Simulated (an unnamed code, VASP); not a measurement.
# InSe in two plane-wave programs, part 2 of 2

One calculation is typed for both programs; each brings its own data sets. How far apart do they land? The cell is taken from a series of runs on this material, whose earlier steps may have relaxed, scaled, displaced or heated it; both programs get it as it stands.

VASP 6.6.1 and the unnamed code.

So far: The structure; VASP: single point, PBEsol, pair 1; the unnamed code: single point, PBEsol, pair 1.

### 4. Side by side

Known differences besides the potentials themselves: fixed occupations in the unnamed code, narrow Gaussian smearing in VASP; the unnamed code cuts the interaction across the vacuum, VASP repeats the sheet with a dipole correction (LDIPOL); the data sets hold 116 valence electrons in the unnamed code (on its PAW soft_1 files) and 76 in VASP; the cutoff is 420 eV in the unnamed code and 400 eV in VASP; the unnamed code makes its cores anew for this functional, VASP keeps those of its PBE data sets. Total energies have different zeros and are not compared.

The two programs side by side:

```
              quantity  unnamed  VASP  difference
gap on the k mesh (eV)   1.128  1.118      +0.009
```

Forces (eV/Å; atoms numbered as in POSCAR):

```
atom       unnamed x, y, z          VASP x, y, z
 In1  0.000, 0.000, -0.037  0.000, 0.000, -0.058
 In2  0.000, 0.000, -0.052  0.000, 0.000, -0.033
 In3   0.000, 0.000, 0.052   0.000, 0.000, 0.033
 In4   0.000, 0.000, 0.034   0.000, 0.000, 0.054
 Se5   0.000, 0.000, 0.003   0.000, 0.000, 0.022
 Se6  0.000, 0.000, -0.064  0.000, 0.000, -0.084
 Se7   0.000, 0.000, 0.064   0.000, 0.000, 0.084
 Se8   0.000, 0.000, 0.000  0.000, 0.000, -0.018
```

The forces differ by 11 meV/Å r.m.s., which is 36.7 % of the r.m.s. force of 0.031 eV/Å (both taken over all components). A gap on the mesh is an upper bound, since the band edges may lie between its points. Where the cell holds vacuum, a pressure given here is an average over it and none of the material.

### 5. VASP: single point, PBEsol, pair 2

A single point takes one fixed geometry, so differences don't come from the geometry; what else differs is listed under the comparison.

Contents of INCAR:

```
SYSTEM = InSe
PREC = Accurate
ENCUT = 400
EDIFF = 1E-06
NELM = 120
ISMEAR = 0
SIGMA = 0.01
LREAL = .FALSE.
ALGO = Normal
GGA = PS
NBANDS = 47
LORBIT = 11
LWAVE = .FALSE.
LCHARG = .FALSE.
ISIF = 2
LDIPOL = .TRUE.
IDIPOL = 3
DIPOL = 0.5 0.5 0.5
LVHAR = .TRUE.
LASPH = .TRUE.
GGA_COMPAT = .FALSE.
EFERMI = MIDGAP
NELMDL = -8
KPAR = 2
```

Contents of POSCAR:

```
InSe
1.0
    3.9571502013      0.0000000000      0.0000000000
   -1.9785751006      3.4269926009      0.0000000000
    0.0000000000      0.0000000000     50.1000000000
In Se
4 4
Direct
    0.3333333333      0.6666666667      0.4467248690
    0.3333333333      0.6666666667      0.3917908252
    0.6666666666      0.3333333334      0.6082105793
    0.6666666666      0.3333333334      0.5532725180
    0.6666666666      0.3333333334      0.4724843680
    0.6666666666      0.3333333334      0.3659191446
    1.0000000000      0.0000000000      0.6340808554
    1.0000000000      0.0000000000      0.5274798219
```

Contents of KPOINTS:

```
Automatic mesh
0
Gamma
9 9 1
0 0 0
```

Potentials, in the order of the species: In_d and Se (PBE family, release 64).

Command:

```bash
$ mpirun -np 2 vasp_std
```

Numbers of over 12 decimals in the logs are rounded to 6 here.

What it wrote:

```text
[banner, memory and clock lines left out]
running    2 mpi-ranks, on    1 nodes
[...]
[... a notice as in an earlier step ...]

 LDA part: xc-table for (Slater+PW92), standard interpolation
 [... a notice as in an earlier step ...]

 POSCAR, INCAR and KPOINTS ok, starting setup
[...]
entering main loop
       N       E                     dE             d eps       ncg     rms          rms(c)
DAV:   1     0.605470248695E+03    0.60547E+03   -0.27662E+04  1368   0.110E+03
DAV:   2     0.415054775380E+02   -0.56396E+03   -0.55429E+03  1321   0.308E+02
DAV:   3    -0.290503047962E+02   -0.70556E+02   -0.69715E+02  1433   0.144E+02
DAV:   4    -0.319597707506E+02   -0.29095E+01   -0.29000E+01  1356   0.329E+01
[...]
DAV:  25    -0.311132238069E+02   -0.50784E-05   -0.71277E-08   867   0.158E-03    0.643E-04
DAV:  26    -0.311132274993E+02   -0.36924E-05   -0.69611E-08   875   0.183E-03    0.387E-04
DAV:  27    -0.311132283976E+02   -0.89830E-06   -0.16402E-08   820   0.816E-04
   1 F= -.31113228E+02 E0= -.31113228E+02  d E =0.000000E+00
```

Hardware: 2 MPI ranks of Intel Xeon Platinum 8259CL at 2.50GHz (Skylake/Cascade Lake), shared host.

OUTCAR, selected parts (step 5):

```text
  Total        2.0412816      2.0412816      1.6335038      0.0000000     -0.0000000      0.0000000
  in kB        4.8137118      4.8137118      3.8520978      0.0000000     -0.0000000      0.0000000
  external PRESSURE =       4.4931738 kB  Pullay stress =       0.0000000 kB

 POSITION                                       TOTAL-FORCE (eV/Angst)
 -----------------------------------------------------------------------------------
     -0.00000      2.28466     22.38092        -0.000000      0.000000     -0.055364
     -0.00000      2.28466     19.62872         0.000000     -0.000000     -0.033474
      1.97858      1.14233     30.47135        -0.000000     -0.000000      0.033885
      1.97858      1.14233     27.71895         0.000000     -0.000000      0.058259
      1.97858      1.14233     23.67147         0.000000      0.000000      0.018817
      1.97858      1.14233     18.33255        -0.000000     -0.000000     -0.084114
      0.00000      0.00000     31.76745         0.000000     -0.000000      0.084070
      0.00000      0.00000     26.42674         0.000000     -0.000000     -0.022079
 -----------------------------------------------------------------------------------
    total drift:                                0.000002     -0.000001     -0.000269

  FREE ENERGIE OF THE ION-ELECTRON SYSTEM (eV)
  ---------------------------------------------------
  free  energy   TOTEN  =       -31.1132283976 eV

  energy  without entropy=      -31.1132283976  energy(sigma->0) =      -31.11322840

[... 1 part as in an earlier step ...]

[... 2 further parts left out ...]
[key lines of the parts left out:]
E-fermi :  -1.8757
```

### 6. The unnamed code: single point, PBEsol, pair 2

The same cell, functional and mesh now go to the unnamed code, which takes its cutoff from its data sets.

The cell is taken from a series of runs on this material, whose earlier steps may have relaxed, scaled, displaced or heated it; both programs get it as it stands.

Contents of input.yaml:

```yaml
crystal:
  lattice:
    - [3.9571502013, 0.0, 0.0]
    - [-1.9785751006, 3.4269926009, 0.0]
    - [0.0, 0.0, 50.1]
  atoms:
    - { symbol: In, position: [0.3333333333, 0.6666666667, 0.446724869] }
    - { symbol: In, position: [0.3333333333, 0.6666666667, 0.3917908252] }
    - { symbol: Se, position: [0.6666666667, 0.3333333333, 0.472484368] }
    - { symbol: Se, position: [0.6666666667, 0.3333333333, 0.3659191446] }
    - { symbol: In, position: [0.6666666667, 0.3333333333, 0.6082105793] }
    - { symbol: In, position: [0.6666666667, 0.3333333333, 0.553272518] }
    - { symbol: Se, position: [0.0, 0.0, 0.6340808554] }
    - { symbol: Se, position: [0.0, 0.0, 0.5274798219] }
  periodic: [true, true, false]
kpoints:
  mp_grid: { grid: [9, 9, 1] }
hamiltonian:
  xc: pbesol
  pseudopotentials: { kind: paw, paw: { folder: soft_1 }, xc_functional: pbe }
scf:
  occupations: { method: fixed }
  n_extra_bands: 6
output:
  eigenvalues: true
  forces: true
  stress: true
  band_densities: [{ e_range: [-0.08, 0] }, { e_range: [1.07, 1.2] }]
  volumetric_format: npy
```

Command:

```bash
$ dft run input.yaml --threads 2 --pin off --max-ram 92160MiB --backend cuda --events-out ev --progress --plain --runs-dir out --devices 1 --max-vram 13GiB
```

What it wrote:

```text
[...]
GPUs: using 1 of 1 available (devices: 1).
[...]
GPU FFT provider: cuFFT
GPU libraries: cuBLAS 13.8.2, cuFFT 12.4.0, cuSOLVER 12.3.4
Crystal: 8 atoms, lattice volume = 679.412 Å³
Basis set: ecut = 420 eV, 13463 PW (Γ), exchange–correlation on 54×54×720 points (8 copies of the dense FFT grid, shifted against one another)
[...]
k-point 11: bands = [... 54 lower, -7.4979, -7.3441, -7.1558, -6.9265, -3.6539, -3.5296, -2.7754, -2.7305, ... 2 higher]
--- Band densities, each state counted as filled ---
  window                                       electrons  max residual (eV)  cut levels
  e_range: [-0.08, 0]                           0.148148             1.1e-6           0
  e_range: [1.07, 1.2]                          0.024691             1.8e-6           0
[key lines of the parts left out:]
SCF converged after 12 iterations
Free energy (F): -43802.513273 eV
Fermi energy:    -5.600175 eV
P = ½ c Tr σ = 2.3531 N/m
```

Wall time 13 s (1 × NVIDIA H100 80GB HBM3 (shared by up to 6 runs) with 2 threads of AMD EPYC 7R13 (Zen 3), shared host); peak memory 1.3 GiB.

### 7. Side by side

What differs besides the data sets and the points named for the pairs above, as far as they apply: the data sets hold 116 valence electrons in the unnamed code (on its PAW soft_1 files) and 76 in VASP. Total energies have different zeros and are not compared.

Compared:

```
              quantity  unnamed  VASP  difference
gap on the k mesh (eV)   1.128  1.119      +0.009
```

Forces (eV/Å; atoms numbered as in POSCAR):

```
atom       unnamed x, y, z          VASP x, y, z
 In1  0.000, 0.000, -0.034  0.000, 0.000, -0.055
 In2  0.000, 0.000, -0.052  0.000, 0.000, -0.033
 In3   0.000, 0.000, 0.052   0.000, 0.000, 0.034
 In4   0.000, 0.000, 0.037   0.000, 0.000, 0.058
 Se5   0.000, 0.000, 0.000   0.000, 0.000, 0.019
 Se6  0.000, 0.000, -0.064  0.000, 0.000, -0.084
 Se7   0.000, 0.000, 0.064   0.000, 0.000, 0.084
 Se8  0.000, 0.000, -0.003  0.000, 0.000, -0.022
```

The forces differ by 12 meV/Å r.m.s., which is 36.7 % of the r.m.s. force of 0.031 eV/Å (both taken over all components). A gap on the mesh is an upper bound, since the band edges may lie between its points. Where the cell holds vacuum, a pressure given here is an average over it and none of the material.

### 8. VASP: single point, PBEsol, pair 3

With cell and atoms fixed, the geometry can't cause a difference; cores, projectors, grids and the points listed under the comparison can.

INCAR is that of step 5.

Contents of POSCAR:

```
InSe
1.0
    3.9470669109      0.0000000000      0.0000000000
   -1.9735334554      3.4182602153      0.0000000000
    0.0000000000      0.0000000000     51.7000000000
In Se
4 4
Direct
    0.3333333333      0.6666666667      0.4407504161
    0.3333333333      0.6666666667      0.3875115262
    0.3333333333      0.6666666667      0.6124884738
    0.3333333333      0.6666666667      0.5592495839
    0.6666666666      0.3333333334      0.4659187991
    0.6666666666      0.3333333334      0.3623337815
    0.6666666666      0.3333333334      0.6376662185
    0.6666666666      0.3333333334      0.5340812009
```

KPOINTS is that of step 5.

Command:

```bash
$ mpirun -np 2 vasp_std
```

What it wrote:

```text
[... set-up lines as in an earlier step ...]
 entering main loop
       N       E                     dE             d eps       ncg     rms          rms(c)
DAV:   1     0.590972078836E+03    0.59097E+03   -0.27629E+04  1376   0.109E+03
DAV:   2     0.394397359720E+02   -0.55153E+03   -0.54170E+03  1330   0.307E+02
DAV:   3    -0.294729684183E+02   -0.68913E+02   -0.68301E+02  1456   0.142E+02
DAV:   4    -0.319324216484E+02   -0.24595E+01   -0.24521E+01  1315   0.310E+01
[...]
DAV:  26    -0.310754811632E+02   -0.14197E-05   -0.31455E-08   882   0.755E-04    0.253E-04
DAV:  27    -0.310754828021E+02   -0.16389E-05   -0.26215E-08   813   0.735E-04    0.111E-04
DAV:  28    -0.310754836557E+02   -0.85358E-06   -0.12601E-08   812   0.512E-04
   1 F= -.31075484E+02 E0= -.31075484E+02  d E =0.000000E+00
```

Parts of OUTCAR (step 8):

```text
  Total        1.9480555      1.9480555      1.6269326      0.0000000      0.0000000      0.0000000
  in kB        4.4744715      4.4744715      3.7368873      0.0000000      0.0000000      0.0000000
  external PRESSURE =       4.2286101 kB  Pullay stress =       0.0000000 kB

 POSITION                                       TOTAL-FORCE (eV/Angst)
 -----------------------------------------------------------------------------------
     -0.00000      2.27884     22.78680         0.000000      0.000000     -0.042107
     -0.00000      2.27884     20.03435         0.000000     -0.000000     -0.024428
     -0.00000      2.27884     31.66565         0.000000      0.000000      0.024428
     -0.00000      2.27884     28.91320         0.000000      0.000000      0.042107
      1.97353      1.13942     24.08800        -0.000000     -0.000000      0.011181
      1.97353      1.13942     18.73266         0.000000     -0.000000     -0.085451
      1.97353      1.13942     32.96734        -0.000000     -0.000000      0.085451
      1.97353      1.13942     27.61200        -0.000000     -0.000000     -0.011181
 -----------------------------------------------------------------------------------
    total drift:                                0.000002     -0.000001     -0.000000

  FREE ENERGIE OF THE ION-ELECTRON SYSTEM (eV)
  ---------------------------------------------------
  free  energy   TOTEN  =       -31.0754836557 eV

  energy  without entropy=      -31.0754836557  energy(sigma->0) =      -31.07548366

[... 1 part as in an earlier step ...]

[... 2 further parts left out ...]
[key lines of the parts left out:]
E-fermi :  -1.9872
```

### 9. The unnamed code: single point, PBEsol, pair 3

The same cell, functional and mesh now go to the unnamed code, which takes its cutoff from its data sets.

The cell is taken from a series of runs on this material, whose earlier steps may have relaxed, scaled, displaced or heated it; both programs get it as it stands.

Contents of input.yaml:

```yaml
crystal:
  lattice:
    - [3.9470669109, 0.0, 0.0]
    - [-1.9735334554, 3.4182602153, 0.0]
    - [0.0, 0.0, 51.7]
  atoms:
    - { symbol: In, position: [0.3333333333, 0.6666666667, 0.4407504161] }
    - { symbol: In, position: [0.3333333333, 0.6666666667, 0.3875115262] }
    - { symbol: Se, position: [0.6666666667, 0.3333333333, 0.4659187991] }
    - { symbol: Se, position: [0.6666666667, 0.3333333333, 0.3623337815] }
    - { symbol: In, position: [0.3333333333, 0.6666666667, 0.6124884738] }
    - { symbol: In, position: [0.3333333333, 0.6666666667, 0.5592495839] }
    - { symbol: Se, position: [0.6666666667, 0.3333333333, 0.6376662185] }
    - { symbol: Se, position: [0.6666666667, 0.3333333333, 0.5340812009] }
  periodic: [true, true, false]
kpoints:
  mp_grid: { grid: [9, 9, 1] }
hamiltonian:
  xc: pbesol
  pseudopotentials: { kind: paw, paw: { folder: soft_1 }, xc_functional: pbe }
scf:
  occupations: { method: fixed }
  n_extra_bands: 6
output:
  eigenvalues: true
  forces: true
  stress: true
  band_densities: [{ e_range: [-0.08, 0] }, { e_range: [1.28, 1.41] }]
  volumetric_format: npy
```

Command:

```bash
$ dft run input.yaml --threads 2 --pin off --max-ram 92160MiB --backend cuda --events-out ev --progress --plain --runs-dir out --devices 1 --max-vram 13GiB
```

What it wrote:

```text
[...]
GPUs: using 1 of 1 available (devices: 1).
[...]
GPU FFT provider: cuFFT
GPU libraries: cuBLAS 13.8.2, cuFFT 12.4.0, cuSOLVER 12.3.4
Crystal: 8 atoms, lattice volume = 697.542 Å³
Basis set: ecut = 420 eV, 13793 PW (Γ), exchange–correlation on 54×54×720 points (8 copies of the dense FFT grid, shifted against one another)
[...]
k-point 11: bands = [... 54 lower, -7.5106, -7.2141, -7.1148, -6.9907, -3.6765, -3.4909, -2.9050, -2.6178, ... 2 higher]
--- Band densities, each state counted as filled ---
  window                                       electrons  max residual (eV)  cut levels
  e_range: [-0.08, 0]                           0.469136             2.3e-6           0
  e_range: [1.28, 1.41]                         0.024691             2.4e-6           0
[key lines of the parts left out:]
SCF converged after 10 iterations
Free energy (F): -43802.475058 eV
Fermi energy:    -5.730135 eV
P = ½ c Tr σ = 2.2554 N/m
```

It took 11 s on 1 × NVIDIA H100 80GB HBM3 (shared by up to 6 runs) with 2 threads of AMD EPYC 7R13 (Zen 3), shared host; peak memory 1.3 GiB.

### 10. Side by side

What differs besides the data sets and the points named for the pairs above, as far as they apply: the data sets hold 116 valence electrons in the unnamed code (on its PAW soft_1 files) and 76 in VASP. Total energies have different zeros and are not compared.

Compared:

```
              quantity  unnamed  VASP  difference
gap on the k mesh (eV)   1.329  1.321      +0.009
```

Forces (eV/Å; atoms numbered as in POSCAR):

```
atom       unnamed x, y, z          VASP x, y, z
 In1  0.000, 0.000, -0.021  0.000, 0.000, -0.042
 In2  0.000, 0.000, -0.044  0.000, 0.000, -0.024
 In3   0.000, 0.000, 0.044   0.000, 0.000, 0.024
 In4   0.000, 0.000, 0.021   0.000, 0.000, 0.042
 Se5  0.000, 0.000, -0.009   0.000, 0.000, 0.011
 Se6  0.000, 0.000, -0.065  0.000, 0.000, -0.085
 Se7   0.000, 0.000, 0.065   0.000, 0.000, 0.085
 Se8   0.000, 0.000, 0.009  0.000, 0.000, -0.011
```

The forces differ by 12 meV/Å r.m.s., which is 40.9 % of the r.m.s. force of 0.029 eV/Å (both taken over all components). A gap on the mesh is an upper bound, since the band edges may lie between its points. Where the cell holds vacuum, a pressure given here is an average over it and none of the material.

### 11. What came out

| Item | Value |
| --- | --- |
| r.m.s. force difference (single point, PBEsol, pair 1) | 11 meV/Å |
| r.m.s. force difference (single point, PBEsol, pair 2) | 12 meV/Å |
| difference in gap on the k mesh (single point, PBEsol, pair 3) | 0.0086 eV |
| r.m.s. force difference (single point, PBEsol, pair 3) | 12 meV/Å |

In words: The r.m.s. force difference is 12 meV/Å (single point, PBEsol, pair 3), at about the 12 meV/Å picked in this series as the mark of a large difference. The data sets hold unlike numbers of valence electrons (116 in the unnamed code and 76 in VASP), so part of the differences may come from the potentials. 3 further pairs of this series are not shown here. Such differences can come from data sets, numerical settings and the points named under the comparisons, not from the functional's error against experiment.

[Lines on the potential files, build, host, timing and source positions are cut from VASP's logs without a mark.]

[Logs are printed without paths, hosts, clocks, repeated set-up lines and the standing remarks that a program may print on its own settings, such as how far it seeks lower states.]

[Hosts, paths, dates, database ids (printed as entryN), source tags and the programs' standing remarks are cut or masked in the printed files.]

[VASP runs that did not converge can be left out without a line of their own.]
